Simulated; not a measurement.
# Calculated gradients around a point defect for CaO with phosphorus replacing O

Defect: phosphorus replacing O, cell charge -1, 54 atoms; a supercell of CaO (rock salt type, Fm-3m) built from an entry of the Crystallography Open Database (COD), with the ions relaxed around the defect (PBE).

Space group Fm-3m (No. 225); a = 14.4390 Å.

| site | Wyckoff | site symmetry | x | y | z |
| --- | --- | --- | --- | --- | --- |
| Ca1 | 32f | .3m | 0.3340 | 0.8340 | 0.8340 |
| Ca2 | 24e | 4m.m | 0.5000 | 0.0000 | 0.8230 |
| Ca6 | 48h | m.m2 | 0.8330 | 0.1670 | 0.0000 |
| Ca27 | 4a | m-3m | 0.0000 | 0.5000 | 0.5000 |
| P | 4b | m-3m | 0.5000 | 0.0000 | 0.0000 |
| O29 | 48i | m.m2 | 0.6704 | 0.1704 | 0.0000 |
| O32 | 32f | .3m | 0.8334 | 0.1666 | 0.1666 |
| O42 | 24e | 4m.m | 0.0000 | 0.5000 | 0.3365 |

One atom of each set is listed; the run and its k-mesh use a cell of 54 atoms with edges of 10.21, 10.21, 10.21 Å.

All values are calculated (DFT, r2SCAN, plane waves and PAW, scalar-relativistic, 500 eV cutoff, Γ-centred 2×2×2 k-points, Fermi–Dirac smearing 0.01 eV, cell charge -1), not measured.

V_zz is the principal component of the electric field gradient with the largest magnitude, η = (V_xx − V_yy)/V_zz and C_Q = eQV_zz/h.

Moments used: Q(43Ca) = -40.80 mb; Q(17O) = -25.58 mb. A dash for C_Q marks nuclei without such a moment.

**Question.** List the sites by distance from the defect with their parameters.

**Answer.** The run is not spin-polarised.

| site | atoms alike | distance (Å) | to the next image (Å) | V_zz (10²¹ V/m²) | η | C_Q (MHz) |
| --- | --- | --- | --- | --- | --- | --- |
| P | 1 | 0.00 | 10.21 | 0.00 | – | – |
| Ca2 | 6 | 2.56 | 8.59 | -4.76 | 0.00 | 4.70 |
| O29 | 12 | 3.48 | 6.73 | -1.13 | 0.28 | 0.701 |
| Ca1 | 8 | 4.15 | 7.23 | 0.39 | 0.00 | -0.389 |
| O42 | 6 | 4.86 | 7.60 | -1.05 | 0.00 | 0.650 |
| Ca6 | 12 | 5.38 | 5.38 | -0.96 | 0.02 | 0.944 |
| O32 | 8 | 5.89 | 5.89 | 0.11 | 0.00 | -0.066 |
| Ca27 | 1 | 7.22 | 7.22 | 0.00 | – | 0 |

In the pure host every site is cubic and has no gradient, so all of these come from the defect and its images.

The impurity has 6 Ca at 2.56 Å.

The defect repeats with the cell of 54 atoms, so it feels its images. Ca6, O32 and Ca27 lie about as near to a second image as to the first, so V_zz and η there (zeros too) aren't those beside a lone defect. The relaxation keeps the site symmetry m-3m of the start, so the impurity can't leave its site; a start off the site could end lower. A uniform background compensates the cell's charge.

Hardware: 1 thread of Intel Xeon Platinum 8375C CPU @ 2.90GHz (Ice Lake) (x86_64; 4 cores open to the job, memory cap 3.0 GiB, no GPU), a shared host with a load of 0.8 a core. Wall time 1.9 min, CPU time 1.9 min, peak memory 2.9 GiB.
